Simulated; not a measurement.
Calculated with an electronic-structure code: Ba2GaCuO6, relaxation

Run with:

```bash
dft run input.yaml --threads 2 --pin off --max-ram 4096MiB --backend cpu --events-out ev --progress --plain --runs-dir out
```

The input file (plane waves):

```yaml
crystal:
  lattice:
    - [-0.007857, 5.466892, -0.03578]
    - [5.473395, -0.007857, -0.027467]
    - [2.754001, 2.757175, -4.25298]
  atoms:
    - { symbol: Cu, position: [0.988169, 0.008998, 0.976251], spin: 1.0 }
    - { symbol: O, position: [0.262386, 0.26846, 0.985612] }
    - { symbol: O, position: [0.250833, 0.742461, 0.005739] }
    - { symbol: O, position: [0.770669, 0.738219, 0.023506] }
    - { symbol: O, position: [0.734242, 0.228818, 0.038237] }
    - { symbol: Ga, position: [0.535591, 0.489787, 0.989496] }
    - { symbol: O, position: [0.24326, 0.256483, 0.437667] }
    - { symbol: O, position: [0.692547, 0.749545, 0.565197] }
    - { symbol: Ba, position: [0.768849, 0.240725, 0.525292] }
    - { symbol: Ba, position: [0.176367, 0.679662, 0.564305] }
kpoints:
  mp_grid: { grid: [4, 4, 4], shift: [0.5, 0.0, 0.5] }
magnetization:
  spin_polarized: true
scf:
  occupations: { method: fermi_dirac, width: 0.0911 }
  lower_state_search: "off"
hamiltonian:
  pseudopotentials: { kind: paw }
  xc: pbe
  hubbard:
    sites: [{ species: Cu, l: d, u_eff: 1.98 }]
    projectors: all-electron-ortho-atomic
basis:
  ecutwfc: 420
  fft_grid_basis: typed
relax:
  max_steps: 80
output:
  forces: true
  stress: true
  eigenvalues: true
  populations: true
  elf: true
  write_potential: true
  volumetric_format: npy
  dos:
    e_range: [-12, 8]
    de: 0.05
    projected: { site_lists: { Ba: [Ba], Cu: [Cu], Ga: [Ga], O: [O] } }
  bader: false
checkpoint:
  read: saved_state
```

Origin of the cell: a cell with some sites substituted, so it need not be a known compound.

The saved state is a converged single point of the same cell, with its larger moments on O2 up, O3 up, O4 up, O5 up, O7 up, O8 up.

Steps:

```tsv
step	ΔF (meV/atom)	max force component (eV/Å)	SCF iterations	step was
1	0.0	3.800	17	accepted
2	-125.4	2.720	12	accepted
3	-203.5	0.176	13	accepted
4	-204.5	0.040	14	accepted
5	-204.6	0.014	12	accepted
6	-204.6	0.010	10	accepted
7	-204.6	0.001	8	accepted
```

The starting structure.

Space group P1 (No. 1); the run's cell has a = 5.467 Å, b = 5.473 Å, c = 5.768 Å, α = 61.29°, β = 61.18°, γ = 90.16°. Shortest distances: Cu–O 1.72 Å, Ga–O 1.79 Å, Ba–O 2.38 Å, O–O 2.51 Å, Ba–Ga 2.93 Å, Ba–Cu 3.07 Å.

The relaxed structure.

Space group P-1 (No. 2); the run's cell has a = 5.467 Å, b = 5.473 Å, c = 5.768 Å, α = 61.29°, β = 61.18°, γ = 90.16°. Shortest distances: Cu–O 1.86 Å, Ga–O 1.90 Å, O–O 2.63 Å, Ba–O 2.74 Å, Ba–Cu 3.43 Å, Ba–Ga 3.43 Å.

```yaml
crystal:
  lattice:
    - [-0.00786, 5.46689, -0.03578]
    - [5.47340, -0.00786, -0.02747]
    - [2.75400, 2.75718, -4.25298]
  atoms:
    - { symbol: Cu, position: [0.99229, 0.99032, 0.01113] }
    - { symbol: O, position: [0.23316, 0.23101, 0.01122] }
    - { symbol: O, position: [0.23290, 0.74988, 0.01103] }
    - { symbol: O, position: [0.75141, 0.74962, 0.01105] }
    - { symbol: O, position: [0.75168, 0.23075, 0.01122] }
    - { symbol: Ga, position: [0.49229, 0.49032, 0.01113] }
    - { symbol: O, position: [0.26621, 0.26510, 0.46110] }
    - { symbol: O, position: [0.71838, 0.71554, 0.56116] }
    - { symbol: Ba, position: [0.74174, 0.24067, 0.51114] }
    - { symbol: Ba, position: [0.24285, 0.73996, 0.51112] }
```

| Property | Result |
| --- | --- |
| Free energy lowered by | 204.6 meV/atom |
| Final pressure | 7.93 GPa |
| Relaxation steps listed | 7 |
| Total moment | 1.68 μB |

Caveats: the SCF threshold is looser than advised for a stress; the k mesh is coarse if the cell is a metal; the magnetic state was chosen at the start cell and may not be the lowest after relaxing.

It ran for 5.1 min on 2 threads of AMD EPYC 7R43 64-Core Processor (Zen 3), with other jobs on the host, peak memory 0.89 GiB, from a saved density.
